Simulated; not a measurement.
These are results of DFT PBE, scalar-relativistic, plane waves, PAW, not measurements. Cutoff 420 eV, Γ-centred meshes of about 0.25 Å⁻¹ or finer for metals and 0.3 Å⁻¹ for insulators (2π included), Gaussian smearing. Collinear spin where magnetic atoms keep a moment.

This relaxed ScTi₃N₃ cell comes from a structure search over trial cells. It has no moments.

```xyz
7
Lattice="3.0534 0.0000 0.0000 0.0000 3.0534 0.0000 0.0000 0.0000 8.5554" Properties=species:S:1:pos:R:3 pbc="T T T"
Sc    0.0000    0.0000    0.0000
Ti    1.5267    1.5267    6.4716
Ti    0.0000    0.0000    4.2777
Ti    1.5267    1.5267    2.0837
N     0.0000    0.0000    6.3145
N     1.5267    1.5267    0.0000
N     0.0000    0.0000    2.2409
```

Q: Is this structure dynamically stable?

A: As far as tested, yes. The phonons on a 2×2×1 q mesh of the computed 7-atom cell show no imaginary mode. (Phonon run: 10×10×4 k mesh, Gaussian smearing of 0.10 eV.) After random moves of the atoms it relaxes back. The optical modes at Γ run from 179 to 597 cm⁻¹, and the highest mode on the mesh lies at 668 cm⁻¹. Sc is surrounded by 6 N at 2.16–2.24 Å, 8 Ti at 3.00 Å and 4 Sc at 3.05 Å; around Ti on a site of symmetry 4mm lie 5 N at 2.08–2.16 Å and 4 Sc at 3.00 Å; around Ti on a site of symmetry 4/mmm lie 2 N at 2.04 Å; N on a site of symmetry 4mm is surrounded by 1 Ti at 2.04 Å, 4 Ti at 2.16 Å and 1 Sc at 2.24 Å; 1 more site not described.

Phonons of metals hang on the k mesh and the smearing.

Wall time of the runs, where recorded: PBE cell relaxation (7 atoms), 2.3 min on one thread; PBE phonon run, 8.3 min on 3 threads. They ran on Arm Neoverse V1. Launch command of the longer: `dft run input.yaml --threads 3 --pin off --max-ram 7680MiB --backend cpu --events-out ev --progress --plain --runs-dir out`. The times give a sense of scale, and aren't a controlled comparison. The hosts were shared, so the times are rough. The program was a development build.
